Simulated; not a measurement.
## RuPt3: the change of smearing entropy term with volume per atom

All results are calculated. Kohn-Sham gap and band edges on the k mesh of a periodic cell at fixed atoms; k points in fractions of the reciprocal cell vectors; the gap counts as zero where a band crosses the Fermi level or it is under half the smearing width; plane waves with PAW datasets, Gamma-centred k mesh.

Cell of the first row (space group Pm-3m, No. 221):
```
CELL_PARAMETERS angstrom
3.76460 0.00000 0.00000
0.00000 3.76460 0.00000
0.00000 0.00000 3.76460
ATOMIC_POSITIONS crystal
Ru 0.50000 0.50000 0.50000
Pt 0.00000 0.00000 0.50000
Pt 0.00000 0.50000 0.00000
Pt 0.50000 0.00000 0.00000
```

Settings of every row: functional PBE; dispersion none; spin none; wave cutoff 420 eV; k mesh 12x12x12; occupations gaussian; smearing width 0.1 eV.

Limits: no spin-orbit coupling, which can matter with elements this heavy; the cell comes from a prototype or a list of computed structures and needn't be the stable phase.

| row | volume per atom (Å³) | smearing entropy term (meV/atom) |
| --- | --- | --- |
| 1 | 13.339 | -6.26 |
| 2 | 13.793 | -6.46 |
| 3 | 14.248 | ? |
| 4 | 14.703 | -7 |
| 5 | 15.157 | -7.31 |
| 6 | 15.612 | -7.66 |
| 7 | 16.067 | -8.02 |
| 8 | 16.673 | -8.5 |

Question: what smearing entropy term should row 3 give?

Worked fit of smearing entropy term. Take t = volume per atom − 15, in Å³. The shown rows have t = -1.661, -1.207, -0.297, 0.157, 0.612, 1.067, 1.673. Least squares give smearing entropy term = −7.207 − 0.6799 × t − 0.0608 × t² meV/atom; a straight line predicts inner rows, each left out in turn, worse (root mean square 0.064 against 0.019 meV/atom). The rows lie off it by -0.01, 0.01, 0.01, 0.01, -0.01, -0.02, 0.01. The withheld row has t = -0.752, so the fit gives −7.207 − 0.6799 × (-0.752) − 0.0608 × (-0.752)² = -6.73 meV/atom.

The calculation gave -6.71 meV/atom. The fit lies 0.02 meV/atom (0.89 % of the column's range) below it; its largest miss of a shown row is 0.02 meV/atom.

Cost: 8 timed runs behind this (PBE single point; inputs of 4 atoms) took 4.3 to 28 s of wall time each (median 4.6 s), on one thread of Intel Xeon 6975P-C (Granite Rapids). Launch command: `dft run input.yaml --threads 1 --pin off --max-ram 2560MiB --backend cpu --events-out ev --progress --plain --runs-dir out`. The hosts were shared, and the program was a development build.
